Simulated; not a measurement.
## Notes on Ge

```
CELL_PARAMETERS angstrom
1.58678 -3.19997 0.02560
1.58868 -1.15683 -2.88132
2.36418 3.26311 0.01473
ATOMIC_POSITIONS crystal
Ge 0.43058 0.74043 0.66918
Ge 0.53131 0.29211 0.33846
```

Method: PBEsol, no spin polarisation; PAW, plane waves to 420 eV, 7×6×5 (shifted by 0.5, 0.5, 0 steps) mesh, fermi-dirac occupations (width 0.1 eV), atoms fixed.

Q: Metal or insulator?

A: It is a metal, with about 0.91 states/eV a cell as the mean within 0.25 eV of the Fermi level, mostly Ge p (85 %) and Ge s (13 %).

Q: Is the cell too large or too small?

A: The pressure is 20.9 GPa (compression positive), so with the atoms held at these fractions the cell would first expand; the forces are large, so a full relaxation may end otherwise. The principal stresses -3.0, 6.3, 59.4 GPa differ, so its shape would change too.

Q: Describe some of the short contacts.

A: Ge–Ge at 2.05 Å: least valence density 0.87 e/Å³ and ELF 0.65 there. Both are smooth PAW fields, read partly inside the augmentation spheres.

Q: Which atom feels the largest force, and which way?

A: The largest is on Ge1 (and as large on other atoms): 6.04 eV/Å, components (4.42, 2.37, -3.38). It makes 174° with the line to a nearest neighbour, Ge2 at 2.05 Å, pointing away from it.

Origin: a cell with some sites substituted, so it need not be a known compound. Caveats: the k mesh is coarse if the cell is a metal; atoms or cell far from equilibrium.

Cost: the run behind this (2 atoms in its input) took 27 s (wall time) on 2 threads of Arm Neoverse N1, with a peak memory of 0.34 GiB. Launch command: `dft run input.yaml --threads 2 --pin off --max-ram 2560MiB --backend cpu --events-out ev --progress --plain --runs-dir out`. The host was shared, and the program was a development build.
